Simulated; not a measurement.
TiO at a changed volume: Coordination and 49Ti quadrupole coupling

Cell: an entry of the Crystallography Open Database (COD), relaxed with PBE at fixed cell and then changed (volume scaled by 0.94, ions relaxed).

```cif
data_TiO
_symmetry_space_group_name_H-M 'C2/m'
_symmetry_Int_Tables_number 12
_cell_length_a 9.1493
_cell_length_b 4.0574
_cell_length_c 5.7355
_cell_angle_alpha 90.000
_cell_angle_beta 107.530
_cell_angle_gamma 90.000
loop_
_atom_site_label
_atom_site_type_symbol
_atom_site_symmetry_multiplicity
_atom_site_Wyckoff_symbol
_atom_site_fract_x
_atom_site_fract_y
_atom_site_fract_z
Ti1 Ti 2 c 0.0000 0.0000 0.5000
Ti2 Ti 4 i 0.3386 0.0000 0.1743
Ti4 Ti 4 i 0.3489 0.0000 0.6733
O6 O 4 i 0.1684 0.0000 0.3381
O8 O 4 i 0.1702 0.0000 0.8343
O10 O 2 b 0.5000 0.0000 0.0000
```

One atom of each set is listed; the run and its k-mesh use a cell of 10 atoms with edges of 5.00, 5.00, 5.74 Å.

All values are calculated (DFT, PBE, plane waves and PAW, scalar-relativistic, collinear spin, 420 eV cutoff, Γ-centred 10×10×7 k-points, Fermi–Dirac smearing 0.05 eV), not measured. Start moments as typed (μB): 2 on each Ti, none on the rest.

Q(49Ti) = 247.0 mb.

Question: Rank these Ti sites by |C_Q|, smallest first.
A. Ti2: 5 O at 2.02–2.09 Å
B. Ti4: 5 O at 1.97–2.12 Å
C. Ti1: 4 O at 2.02–2.07 Å

Answer: A (10.6 MHz, η = 0.27), B (16.1 MHz, η = 0.04), C (37.6 MHz, η = 0.47).

With no gap above 0.1 eV, as in a metal, the gradients converge slowly in k; expect changes of a tenth or more on a denser mesh. Semilocal functionals can leave a metal where correlation in the d or f shell opens a gap in the real compound, and that would change the values at and beside Ti. At this changed cell the PBE pressure is 15 GPa. The start moments die out, and the run ends without spin.

The run behind this (10 atoms in its input) needed 2 min (wall time) on 4 threads of Intel Xeon 6975P-C (Granite Rapids), with a peak memory of 2.2 GiB. The command was `dft run input.yaml --threads 4 --pin off --max-ram 8192MiB --backend cpu --events-out ev --progress --plain --runs-dir out`. The host was shared with other jobs. The program was a development build.
